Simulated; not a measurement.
**SiTe2 (P-3m1)**

These are results of DFT PBE+D3(BJ), scalar-relativistic, plane waves, PAW, not measurements.

Plane waves to 420 eV, a k mesh through Γ of 12×12×4 on the computed 6-atom cell and Gaussian smearing (0.10 eV); no spin polarisation.

The structure is relaxed at this level of theory with its symmetry kept, and needn't be the ground state of this composition.

```yaml
crystal:
  lattice:
    - [3.73993, 0.00000, 0.00000]
    - [-1.86996, 3.23887, 0.00000]
    - [0.00000, 0.00000, 13.73317]
  atoms:
    - { symbol: Si, position: [0.66667, 0.33333, 0.76081] }
    - { symbol: Si, position: [0.33333, 0.66667, 0.23919] }
    - { symbol: Te, position: [0.33333, 0.66667, 0.87958] }
    - { symbol: Te, position: [0.00000, 0.00000, 0.64171] }
    - { symbol: Te, position: [0.66667, 0.33333, 0.12042] }
    - { symbol: Te, position: [0.00000, 0.00000, 0.35829] }
```

(1) Kohn–Sham band gap?

(2) Density of states at the Fermi level?

(3) Orbital (Löwdin) character within 0.5 eV of the Fermi level?

(4) Bader charge by site (e)?

Spin-orbit coupling is left out, which matters for the bands of heavy elements.

Results:

(1) none (metal).

(2) 3.1 states/eV per cell.

(3) Te 5p 80 %, Si 3s 11 %, unprojected 4 %.

(4) Si (2 in the cell) 0.61, Te (2 in the cell) -0.30, Te (2 in the cell) -0.30.

The cell was found from a structure generator's guess, not taken from experiment. Löwdin shares on free-atom orbitals overweight diffuse shells.

Wall times with 6 atoms in the input, where recorded: PBE+D3(BJ) single point, 4.5 min; PBE+D3(BJ) cell relaxation, 4.8 min. They ran on one thread of Intel Xeon at 2.5 GHz (Skylake/Cascade Lake). Launch command: `dft run input.yaml --threads 1 --pin off --max-ram 2560MiB --backend cpu --events-out ev --progress --plain --runs-dir out`. The times give a sense of scale, and aren't a controlled comparison. The hosts were shared, and the program was a development build.
